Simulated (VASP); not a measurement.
Wanted: the native input for a VASP 6.6.1 run.

* Task: single point
* Functional: PBE
* Potentials or basis: VASP PAW PBE potentials, release 64 (Pr)
* Cutoff: 520 eV
* k mesh: 10 × 10 × 10
* Occupations: fermi-dirac, width 0.05 eV
* Spin: collinear spin, typed start
* Starting moments: [2.0] μB
* Dipole correction: no
* Further INCAR settings: ALGO = Normal; EDIFF = 1e-06; NBANDS = 16

The structure of Pr lies in POSCAR:

```
Pr
1.0
    2.7502302484      0.0000000000      0.0000000000
    0.0000000000      2.7502302484      0.0000000000
    0.0000000000      0.0000000000      2.7502302484
Pr
1
Direct
    0.0000000000      0.0000000000      0.0000000000
```

This isn't the form of Pr at room conditions, which is double hcp.

The cell isn't the ideal one: volume scaled by 1.03.

These files were run (other wordings do the same):

INCAR

```
SYSTEM = Pr
ALGO = Normal ; EDIFF = 1E-6
ENCUT = 520 ; GGA = PE
ISIF = 2 ; ISMEAR = -1
ISPIN = 2 ; LASPH = .TRUE.
LCHARG = .FALSE. ; LMAXMIX = 6
LORBIT = 11 ; LREAL = .FALSE.
LWAVE = .FALSE. ; MAGMOM = 2
NBANDS = 16 ; NELM = 150
PREC = Accurate ; SIGMA = 0.05
```

KPOINTS

```
k-points
0
G
  10 10 10
  0 0 0
```

Potentials or basis: VASP PAW PBE potentials, release 64 (Pr).

Run with:

```console
$ cat potpaw_PBE.64/Pr/POTCAR > POTCAR
$ mpirun -np 1 vasp_std > vasp.out
```

It gave:

The pressure is -1.7 GPa and the band gap on the k mesh is none (metal or under the smearing width). The net moment is 0.62 μB per cell. The site moments are Pr +0.57 μB and the valence electrons inside the program's atomic spheres are Pr 10.51.

Caveat: the magnetic or orbital state may not be the lowest; spin-orbit coupling is left out, which moves the levels of the heavy elements.

Wall time 22 s on 1 thread of Intel(R) Xeon(R) 6975P-C (Granite Rapids), with other jobs on the host, peak memory 0.16 GiB.
